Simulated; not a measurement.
**Two states of SrRuO3**

```
Ru O Sr
1.0
     0.00000    4.07470    4.07470
     4.07470    0.00000    4.07470
     4.07470    4.07470    0.00000
Ru O Sr
2 6 2
Direct
  0.00000 0.00000 0.00000
  0.50000 0.50000 0.50000
  0.75000 0.25000 0.25000
  0.25000 0.75000 0.75000
  0.25000 0.75000 0.25000
  0.75000 0.25000 0.75000
  0.25000 0.25000 0.75000
  0.75000 0.75000 0.25000
  0.25000 0.25000 0.25000
  0.75000 0.75000 0.75000
```

Method: r2SCAN; PAW, plane waves to 500 eV, 4×4×4 Γ-centred mesh, fermi-dirac occupations (width 0.0419 eV), atoms fixed.

State A: Ru1 up, Ru2 down (collinear spin). State B: Ru1 up, Ru2 up (collinear spin).

Question: Compare the two self-consistent states.

Answer: State B is lower by 48.1 meV an atom at zero smearing; in free energy at this smearing B lies -47.4 meV an atom from A.

| state | free energy (meV/atom) | largest moment in a small sphere (μB) | net moment (μB/cell) | gap on mesh (eV) | pressure (GPa) | largest force (eV/Å) |
| --- | --- | --- | --- | --- | --- | --- |
| A | 47.4 | 1.11 | 0.21 | metal | -14.5 | 0.73 |
| B | 0.0 | 1.28 | 4.34 | metal | -15.2 | 0.00 |

Origin: a known structure type with other elements, at an estimated volume, so it need not be a known compound. Caveats: the k mesh is coarse if the cell is a metal; atoms or cell far from equilibrium.

Run times: of two timed runs behind this (inputs of 10 atoms), the shorter took 70 s of wall time and the longer 2.3 min, on 2 threads (processor not recorded). The program was a development build.
